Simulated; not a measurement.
# PdSb (rocksalt structure)

Computed with an electronic-structure code (plane waves, PAW, 420 eV cutoff): PBEsol, scalar-relativistic, no spin polarisation, 10×10×10 k-mesh, Gaussian smearing of 0.05 eV; PAW files: the program's generated set soft_2.

```yaml
crystal:
  lattice:
    - [0.00000, 2.73155, 2.73155]
    - [2.73155, 0.00000, 2.73155]
    - [2.73155, 2.73155, 0.00000]
  atoms:
    - { symbol: Pd, position: [0.50000, 0.50000, 0.50000] }
    - { symbol: Sb, position: [0.00000, 0.00000, 0.00000] }
```

The start was a prototype's sites filled with these elements. The Crystallography Open Database lists the compound in space group P63/mmc, so this is a trial structure.

The cell above was scaled in volume, its shape and atoms being fixed by the lattice's symmetry. Energies are counted from the cell above.

Cell and atoms are those of this level's equilibrium.

| V (Å³/atom) | ΔE (meV/atom) | P (GPa) |
| --- | --- | --- |
| 19.57 | 12.9 | 5.3 |
| 19.97 | 3.1 | 2.5 |
| 20.38 | 0.0 | 0.0 |
| 20.79 | 2.9 | -2.2 |
| 21.20 | 11.1 | -4.1 |

(1) What do the points give for the equilibrium volume, the bulk modulus and its pressure derivative (third-order Birch–Murnaghan)?

Answer:

(1) V0 = 20.38 Å³/atom, B0 = 117 GPa, B0′ = 5.1.

B0·V0 = 117.4 GPa × 20.38 Å³ = 14.93 eV/atom sets the scale: near the minimum ΔE ≈ ½ B0 V0 x², with x = V/V0 − 1, and a pressure of 1.2 GPa squeezes the volume by about 1 %. At the ends of the curve: x = −4.0 % predicts 11.9 meV/atom and the run gives 12.9; x = +4.0 % predicts 12.0 meV/atom and the run gives 11.1. Compression costs more and expansion less than the parabola says, since the crystal stiffens as it shrinks; B0′ measures that.

These numbers lack spin–orbit coupling. The cell is a metal with an odd number of electrons, and spin polarisation wasn't tried.

Timing: 5 of the runs behind this (PBEsol single point; inputs of 2 atoms) took 1.4 to 5.2 s of wall time each (median 1.4 s), on 4 threads of Arm Neoverse N1. Launch command: `dft run input.yaml --threads 4 --pin off --max-ram 4096MiB --backend cpu --events-out ev --progress --plain --runs-dir out`. The hosts were shared, so the times are rough. The program was a development build.
